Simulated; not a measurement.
Ribbons are cut from the relaxed BP monolayer (P-6m2, bond 1.86 Å, gap on the mesh 0.90 eV); N counts dimer lines (armchair) or zigzag chains, and the edge energy is per length, the mean of both edges over the sheet.

Computed with an electronic-structure code, DFT PBE, scalar-relativistic, plane waves, PAW.

Cutoff 420 eV, Gaussian smearing of 0.05 eV, energies at zero smearing, symmetry of each start kept, collinear spin where a moment is listed.

Task: Order these by edge energy, lowest first.
A. armchair, N = 7
B. zigzag, N = 4, edge spins started opposed
C. zigzag, N = 4

Result: A (0.441 eV/Å), B (0.584 eV/Å), C (0.630 eV/Å).

| start | atoms | k mesh | edge energy (eV/Å) | period (Å) | gap on the mesh (eV) | size of the moment (μB per cell) | highest filled level or Fermi level under vacuum (eV) |
| --- | --- | --- | --- | --- | --- | --- | --- |
| zigzag, N = 4, edge spins started opposed | 8 | 1×1×17 | 0.584 | 3.195 | 0 | 0.71 | - |
| zigzag, N = 4 | 8 | 1×1×17 | 0.630 | 3.206 | 0.08 | - | - |
| armchair, N = 7 | 14 | 1×1×6 | 0.441 | 5.509 | 1.06 | - | 5.33 |

A dash: not computed, or not clear enough to read.

The gap is read on a mesh, which can miss the band edges, so it can be too wide.

Gaps under about 0.2 eV rest on few k points and may close between them. Edges run without spin may have a lower magnetic state.

Timing: 4 timed runs behind this (PBE cell relaxation; inputs of 2 to 14 atoms) took 3.8 to 67 s of wall time each, on 4 threads of AMD EPYC 7R43 (Zen 3) or Arm Neoverse V2. Launch command: `dft run input.yaml --threads 4 --pin off --max-ram 11264MiB --backend cpu --events-out ev --progress --plain --runs-dir out`. The hosts were shared, so the times are rough. The program was a development build.
